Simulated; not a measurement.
Structures of CaSc: which is lowest?

Plane-wave DFT with scalar-relativistic PAW potentials, cutoff 420 eV, Γ-centred meshes chosen by cell and gap, Gaussian smearing with energies taken to zero width. Every cell was relaxed (cell and atoms) in a run of its own, within the symmetry of its start. Functional: PBE.

Relaxed structures (starts from databases or built by putting these elements on another compound's sites):
A. Pm-3m, 2 atoms in the computed cell, a = 3.979 Å; sites (symmetry × multiplicity) Ca m-3m × 1, Sc m-3m × 1; start: built
B. P4/mmm, 2 atoms in the computed cell, a = 3.474 Å, c = 5.279 Å; sites (symmetry × multiplicity) Ca 4/mmm × 1, Sc 4/mmm × 1; start: built

Q: Rank them by energy. Could pressure change the order?

A:
```csv
structure,group,E − E(lowest) (meV/atom),V (Å³/atom),gap on mesh (eV)
B,P4/mmm,0.0,31.84,0.00
A,Pm-3m,11.8,31.51,0.00
```

B is lowest, 12 meV/atom under A. The two lowest differ in volume by under 3 %, too little for a first-order estimate of what pressure does to that pair (other pairs aren't weighed here); with rigid cells even 3 % in favour of the higher one would need about 2 GPa. Other structures may lie lower than all of these, and vibrations aren't counted.

Of two timed runs behind this (PBE cell relaxation; inputs of 2 atoms), the shorter took 22 s of wall time and the longer 78 s, on one thread of Arm Neoverse V1. Launch command: `dft run input.yaml --threads 1 --pin off --max-ram 2560MiB --backend cpu --events-out ev --progress --plain --runs-dir out`. The hosts were shared, and the program was a development build.
